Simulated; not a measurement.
# What spin–orbit coupling does to the bands of PRu

```
CELL_PARAMETERS angstrom
0.00000 2.60528 2.60528
2.60528 0.00000 2.60528
2.60528 2.60528 0.00000
ATOMIC_POSITIONS crystal
Ru 0.00000 0.00000 0.00000
P 0.25000 0.25000 0.25000
```

Atom numbers follow the list: Ru1, P2.

The cell was built from the zincblende type and relaxed in the same program, and has space group F-43m; it needn't be a known or the stable phase.

Spin polarisation is left out, and whether a magnetic state lies lower isn't shown here.

All numbers are computed: DFT, PBE, all-electron LAPW, scalar-relativistic; DFT, PBE, all-electron LAPW, Dirac equation with spin-orbit coupling.

Sampling and basis: a Γ-centred 13×13×13 k mesh, Fermi–Dirac smearing of 0.05 eV, basis error target 0.5 meV/atom, no spin polarisation.

Levels between -8 and 5 eV, each run counted from its own valence-band top where it has a gap, else its Fermi level. Scalar levels are listed once for both spins; with the coupling every spinor state is counted. Levels near the edges of the range can cross them.

**Question.** At Γ (0.000, 0.000, 0.000) the scalar-relativistic levels are -4.61 (×3), -1.63 (×2), 4.67. What are they with spin–orbit coupling?

**Answer.** -4.63 (×4), -4.57 (×2), -1.63 (×4), 4.67 (×2).

**Question.** At W (-0.500, -0.250, 0.250) the scalar-relativistic levels are -4.88, -3.85, -3.03, -1.84, -1.72, -0.53, 0.50, 2.06. What are they with spin–orbit coupling?

**Answer.** -4.91, -4.87, -3.86, -3.84, -3.08, -3.01, -1.94, -1.79, -1.77, -1.63, -0.55, -0.53, 0.48, 0.54, 1.98, 2.14.

**Question.** At U (-0.375, -0.375, 0.250) the scalar-relativistic levels are -5.16, -3.28, -3.14, -2.52, -1.35, -0.38, 1.04, 1.78. What are they with spin–orbit coupling?

**Answer.** -5.18, -5.16, -3.31, -3.27, -3.19, -3.10, -2.60, -2.45, -1.41, -1.28, -0.38, -0.37, 0.94, 1.14, 1.74, 1.83.

Time and hardware: of two timed runs behind this (inputs of 2 atoms), the shorter took 42 s of wall time and the longer 2.7 min, on one thread (processor not recorded). The program was a development build.
